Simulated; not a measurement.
# NiSSe: the cell at several levels of theory

The task here is to estimate one member of a computed series from the others.

Code: an electronic-structure code. PAW datasets, plane waves, zero pressure. Values at 0 K without nuclear motion; spin polarisation is off, and the phase may be a hypothetical one.

## The system as given

In-plane lattice: a = 3.504 Å, b = 3.504 Å, γ = 120.0°; thickness between the outer nuclei 2.85 Å. Around Ni lie 3 S at 2.47 Å and 3 Se at 2.47 Å; around S lie 3 Ni at 2.47 Å; around Se lie 3 Ni at 2.47 Å.

Structure file:

```xyz
3
Lattice="3.5038 0.0000 0.0000 -1.7519 3.0344 0.0000 0.0000 0.0000 18.0000" Properties=species:S:1:pos:R:3 pbc="T T F"
Ni    0.0000    0.0000    9.0000
S     0.0000    2.0229   10.4237
Se    1.7519    1.0115    7.5763
```
The sheet repeats along a and b alone.

Set-up of the first run:

The input, input.yaml:

```yaml
crystal:
  lattice:
    - [3.50381237, 0.0, 0.0]
    - [-1.751906185, 3.0343905225, 0.0]
    - [0.0, 0.0, 18.0]
  atoms:
    - { symbol: Ni, position: [0.0, 0.0, 0.5] }
    - { symbol: S, position: [0.3333333333, 0.6666666667, 0.5790962339] }
    - { symbol: Se, position: [0.6666666667, 0.3333333333, 0.4209037661] }
  periodic: [true, true, false]
kpoints:
  mp_grid: { grid: [12, 12, 1] }
hamiltonian:
  xc: pbe
scf:
  occupations: { method: fermi_dirac, width: 0.02 }
relax:
  f_tol: 0.005
  cell: {}
```

Run with:

```console
> dft run input.yaml --threads 4 --pin off --max-ram 5529MiB --backend cpu --events-out ev --progress --plain --runs-dir out
```

Steps of the session up to this table: PBE: cell and atoms; r2SCAN: cell and atoms; PBEsol: cell and atoms; LDA: cell and atoms; Relaxing with HSE06.

One of the session's tables, all rows but one given; the rest of the session is left out.

```
 level  a (Å)  area (Å²/atom)
   PBE      ?               ?
r2SCAN  3.403           3.343
PBEsol  3.392           3.322
   LDA  3.362           3.264
 HSE06  3.385           3.307
```

**Question.** Estimate the row for PBE.

As computed: a (Å): 3.442; area (Å²/atom): 3.419. In the column «a (Å)» it is the highest.

From the start to the first minimum the area moved by -3.5 %. The area runs from LDA (least) to PBE (most), a spread of 4.8 %, or 2.4 % in length if all axes shared it alike. The meshes differ: PBE 12×12×1, r2SCAN 12×12×1, PBEsol 12×12×1, LDA 12×12×1, HSE06 6×6×1.

Caveats from the session: Warnings in the runs' records: slab cell height set, xc potential rough in thin density.

Wall time of the runs with 3 atoms in the input: LDA relaxation, 25 s; PBEsol relaxation, 35 s; PBE relaxation, 39 s; r2SCAN relaxation, 84 s; HSE06 relaxation, 6.7 min. They ran on 4 threads of Arm Neoverse N1. Each time covers all that its run computed. The hosts were shared with other jobs. The program was a development build.
